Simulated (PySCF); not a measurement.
Runs of PySCF 2.14.0 on O2C2H4. The cell holds a molecule in a box, 8 atoms: a = 12.000 Å, b = 12.000 Å, c = 12.000 Å, α = 90.00°, β = 90.00°, γ = 90.00°. 

| task | level | conv_tol | grid for exchange and correlation | three-body dispersion term | frozen core bands | exxdiv | gap on the mesh (eV) |
| --- | --- | --- | --- | --- | --- | --- | --- |
| atomic charges | WC | 1e-07 Ha | Becke, atom-centred | - | - | - | (b) |
| atomic charges | M06-L+D4 | 1e-07 Ha | Becke, atom-centred | yes | - | - | 4.86 |
| MP2 correlation energy | HF | 1e-08 Ha | - | - | 4 | ewald | (a) |
| atomic charges | MN15-L+D3 | 1e-07 Ha | Becke, atom-centred | no | - | - | 5.49 |
| excitation energies (Tamm-Dancoff) | PBE0 | 1e-08 Ha | Becke, atom-centred | - | 4 | ewald | 7.13 |

Alike in all rows: potentials or basis cc-pvdz (all-electron); no spin polarisation; cell as given; k mesh 1 × 1 × 1; smearing fixed.

Question: Fill in the values left out.

Answer: (a) 15.85; (b) 4.15.

Caveats: this is a molecule in a periodic box at the Γ point, so its band gap is the HOMO-LUMO gap; the basis of atomic orbitals isn't converged, which shifts pressures, moduli and gaps; the basis is small and the box finite, so much correlation energy is missing and levels can be off by tenths of an eV (some runs); the iterative solver can pass over a root and still report convergence (some runs).

Runs at the PBE level aren't shown here.

Time and hardware: 5 timed runs behind this (inputs of 8 atoms) needed 8.5 to 65 s of wall time each (median 16 s), on 2 threads of Intel Xeon at 2.7 GHz. The hosts were shared with other jobs.
